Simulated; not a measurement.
The computed numbers are results of r²SCAN, scalar-relativistic (no spin polarisation) in a plane-wave PAW code at 500 eV, 10×10×10 k-mesh, Gaussian smearing of 0.05 eV. The datasets are the program's generated set soft_2.

A compound RhX has these computed properties.

```
Space group                                           : Fm-3m (No. 225)
Conventional cell                                     : a = 5.449 Å, b = 5.449 Å, c = 5.449 Å, α = 90.00°, β = 90.00°, γ = 90.00°
Volume                                                : 20.22 Å³/atom
Band gap                                              : zero (metallic)
Density of states at the Fermi level                  : 0.92 states/(eV·atom)
Bader charges                                         : Rh -0.14; X 0.14 e
Formation energy from the elements (0 K, uncorrected) : -0.10 eV/atom
Bulk modulus (Birch–Murnaghan)                        : 125 GPa
Pressure derivative B0′                               : 5.2
```

Sites: Rh on 4b, X on 4a.

Which element is X?
A. Sb
B. Sn
C. I
D. Te

D. X is Te, so the compound is RhTe.

The start was a prototype's sites filled with these elements. The Crystallography Open Database lists the compound in space group P63/mmc, so this is a trial structure.

Spin–orbit coupling, which matters for such heavy elements, is left out. The cell is a metal with an odd number of electrons, and spin polarisation wasn't tried.

Timing: 6 of the runs behind this (r2SCAN single point; inputs of 2 atoms) needed 2.7 to 14 s of wall time each (median 2.8 s), on 2 threads of Arm Neoverse V2. Launch command: `dft run input.yaml --threads 2 --pin off --max-ram 2662MiB --backend cpu --events-out ev --progress --plain --runs-dir out`. The hosts were shared, so the times are rough. The program was a development build.
